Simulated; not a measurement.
Method: DFT PBE, scalar-relativistic, plane waves, PAW. Settings: cutoff 420 eV, Γ-centred meshes spaced at most about 0.3 Å⁻¹, and about 0.25 Å⁻¹ or finer for metals (2π included), Gaussian smearing. No spin polarisation.

Temperature and zero-point effects are left out.

Two relaxed structures of Nb4Al2F:

1.

```cif
data_structure
_symmetry_space_group_name_H-M 'Fmmm'
_symmetry_Int_Tables_number 69
_cell_length_a 3.5953
_cell_length_b 4.2443
_cell_length_c 30.6037
_cell_angle_alpha 90.000
_cell_angle_beta 90.000
_cell_angle_gamma 90.000
_cell_volume 467.00
loop_
_atom_site_label
_atom_site_type_symbol
_atom_site_symmetry_multiplicity
_atom_site_Wyckoff_symbol
_atom_site_fract_x
_atom_site_fract_y
_atom_site_fract_z
_atom_site_occupancy
Al1 Al 8 i 0.50000 0.00000 0.13857 1
Nb1 Nb 8 i 0.00000 0.00000 0.06824 1
Nb2 Nb 8 i 0.50000 0.00000 0.29012 1
F1 F 4 a 0.00000 0.00000 0.00000 1
```

2.

```cif
data_structure
_symmetry_space_group_name_H-M 'P-3m1'
_symmetry_Int_Tables_number 164
_cell_length_a 2.8970
_cell_length_b 2.8970
_cell_length_c 15.6799
_cell_angle_alpha 90.000
_cell_angle_beta 90.000
_cell_angle_gamma 120.000
_cell_volume 113.97
loop_
_atom_site_label
_atom_site_type_symbol
_atom_site_symmetry_multiplicity
_atom_site_Wyckoff_symbol
_atom_site_fract_x
_atom_site_fract_y
_atom_site_fract_z
_atom_site_occupancy
Al1 Al 2 d 0.33333 0.66667 0.73178 1
Nb1 Nb 2 d 0.66667 0.33333 0.87728 1
Nb2 Nb 2 d 0.66667 0.33333 0.58245 1
F1 F 1 a 0.00000 0.00000 0.00000 1
```

Question: Which is lower in energy, and by how much?

Answer: Cell 1 is lower, by 145 meV/atom. Cell 1 has space group Fmmm (No. 69), 16.7 Å³/atom and no gap on its mesh; cell 2 has space group P-3m1 (No. 164), 16.3 Å³/atom and no gap. Counting Al or Nb atoms around F (for each partner element, those within 1.25 times its shortest distance or 1.15 times the sum of covalent radii, where it is the nearest in units of that sum or under 1.3), cell 1 has F 2 and cell 2 has F 6. In cell 1, Al is surrounded by 4 Al at 2.78 Å, 4 Nb at 2.80–2.83 Å and 4 Nb at 3.02–3.04 Å; around Nb on its first site lie 1 F at 2.09 Å, 4 Nb at 2.78 Å, 2 Al at 2.80 Å, 2 Al at 3.02 Å, 4 F at 3.48 Å and 2 Nb at 3.60 Å; F is surrounded by 2 Nb at 2.09 Å; 1 more site not described. In cell 2, Al is surrounded by 6 Nb at 2.83–2.88 Å and 6 Al at 2.90 Å; Nb on its first site has 3 F at 2.55 Å, 3 Al at 2.83 Å and 6 Nb at 2.90 Å; F has 6 Nb at 2.55 Å and 6 F at 2.90 Å; 1 more site not described. Origin: cell 1, invented, then shaken at random and relaxed again; cell 2, invented.

A magnetic state wasn't ruled out in cells without spin, among them Fmmm, P-3m1. Cells relaxed within their symmetry can be saddle points.
